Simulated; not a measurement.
## What strain does to AlGaAs2 (ordering on zincblende)

AlGaAs2, ordered on the zincblende lattice (P-4m2) with 4 atoms a cell, relaxed with r2SCAN in a PAW code. Space group P-4m2 (No. 115), tetragonal; conventional cell a = 4.016 Å, c = 5.662 Å, 22.83 Å³ an atom. Al has 4 As at 2.45 Å; As has 2 Al at 2.45 Å and 2 Ga at 2.46 Å; Ga has 4 As at 2.46 Å.

The axes x, y and z are those of this cell:
```yaml
crystal:
  lattice:
    - [4.01551, 0.00000, 0.00000]
    - [0.00000, 4.01551, 0.00000]
    - [0.00000, 0.00000, 5.66230]
  atoms:
    - { symbol: Al, position: [0.00000, 0.00000, 0.00000] }
    - { symbol: As, position: [0.00000, 0.50000, 0.24927] }
    - { symbol: Ga, position: [0.50000, 0.50000, 0.50000] }
    - { symbol: As, position: [0.50000, 0.00000, 0.75073] }
```

Unstrained: The PBE gap is direct at Γ: 1.072 eV. r2SCAN gives an indirect gap of 1.468 eV, from Γ to R; the least direct gap is 1.546 eV at Γ. With HSE06 the valence top lies at Γ and the conduction bottom at R, 1.865 eV higher; the smallest vertical gap, at Γ, is 1.937 eV. Meshes: PBE 6×6×4, r2SCAN 6×6×4, HSE06 4×4×4. Strains are changes of length per length. After each strain the atoms were relaxed again with r2SCAN within the symmetry that the strain leaves, so tilts or polar shifts that break it weren't tested; points keep the names that they have in the unstrained zone. No spin polarisation and no zero-point or thermal motion; the cell was built from a prototype and may be hypothetical.

Changes of the least gap in eV (an overlap counts as a negative gap):
```json
{"strain": "epitaxial +3.05 % in the xy plane, free normal strain -2.85 %", "volume change (%)": "+3.2", "space group": "P-4m2", "PBE": "-0.397", "r2SCAN": "-0.366", "HSE06": "-0.411", "energy rise, r2SCAN (meV/atom)": "15.1"}
{"strain": "isotropic -2.67 % on every length", "volume change (%)": "-7.8", "space group": "P-4m2", "PBE": "+0.250", "r2SCAN": "+0.192", "HSE06": "+0.080", "energy rise, r2SCAN (meV/atom)": "37.2"}
```

Epitaxial +3.05 % in the xy plane, free normal strain -2.85 %. HSE06: the gap goes from 1.865 to 1.454 eV (-0.411 eV); it turns from indirect (Γ → R) to direct (Γ); with r2SCAN the top three valence levels at Γ, grouped 2+1 from the top over 28 meV, become 1+2 over 248 meV. Stress change with r2SCAN, compression positive: xx -3.36, yy -3.36, zz +0.01 GPa.

Isotropic -2.67 % on every length. PBE: the gap goes from 1.072 to 1.322 eV (+0.250 eV); it turns from direct (Γ) to indirect (Γ → M). HSE06: the gap goes from 1.865 to 1.945 eV (+0.080 eV); the edges move from Γ → R to Γ → M; with r2SCAN the top three valence levels at Γ, grouped 2+1 from the top over 28 meV, become 2+1 over 45 meV. Stress change with r2SCAN, compression positive: xx +7.21, yy +7.21, zz +7.18 GPa.

Spin-orbit coupling is left out.

The meshes of the hybrids are coarse, so their gaps aren't converged to the digits shown.

The splittings at Γ are without spin-orbit coupling, which regroups them where it is of like size or larger.

Wall time of the runs with 4 atoms in the input: PBE single point (2 runs), 2.9 to 3.2 s each on 4 threads; r2SCAN single point (3 runs), 6.4 to 9.5 s each on 2 to 4 threads; PBE band structure, 7.9 s on 2 threads; PBE relaxation, 20 s on 2 threads; r2SCAN relaxation, 26 s on 2 threads; HSE06 single point (3 runs), 53 to 78 s each on 2 to 4 threads. The processor wasn't recorded. The times give a sense of scale, and aren't a controlled comparison. The program was a development build.
